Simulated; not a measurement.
The computed numbers are results of r²SCAN, scalar-relativistic (no spin polarisation) in a plane-wave PAW code at 500 eV, Γ-centred 6×6×6 mesh, 0.05 eV Gaussian smearing; PAW files: the program's generated set soft_2.

The calculation on XP, where X is one element, gave:

- Space group: F-43m (No. 216)
- Conventional cell: a = 6.137 Å, b = 6.137 Å, c = 6.137 Å, α = 90.00°, β = 90.00°, γ = 90.00°
- Volume: 28.90 Å³/atom
- Band gap: 1.98 eV
- Smallest direct gap: 1.98 eV
- Bader charges: X 1.82; P -1.82 e
- f electrons (orthogonalised atomic orbitals): X 13.99
- Formation energy from the elements (0 K, uncorrected): -1.25 eV/atom
- Bulk modulus (Birch–Murnaghan): 63 GPa
- Pressure derivative B0′: 3.7
- Shear modulus (Hill): 11.8 GPa
- Young's modulus: 33 GPa
- Poisson's ratio: 0.41
- Elastically stable: yes

Sites: X on 4a, P on 4d.

Task: Which element is X?
A. Ta
B. Tm
C. Yb
D. Lu

Result: D. X is Lu, so the compound is LuP.

This is a trial structure: such lanthanide and actinide compounds mostly take the rock-salt structure.

Kohn–Sham gaps of semilocal functionals lie under measured ones, often by a third or more. No spin–orbit coupling, a notable omission for heavy elements.

Wall-clock times with 2 atoms in the input, where recorded: r2SCAN single point (6 runs), 1.3 to 13 s each; r2SCAN elastic-constant run, 24 s. They ran on 2 threads of AMD EPYC 9R45 (Zen 5). This isn't a like-for-like benchmark. The hosts were shared with other jobs. The program was a development build.
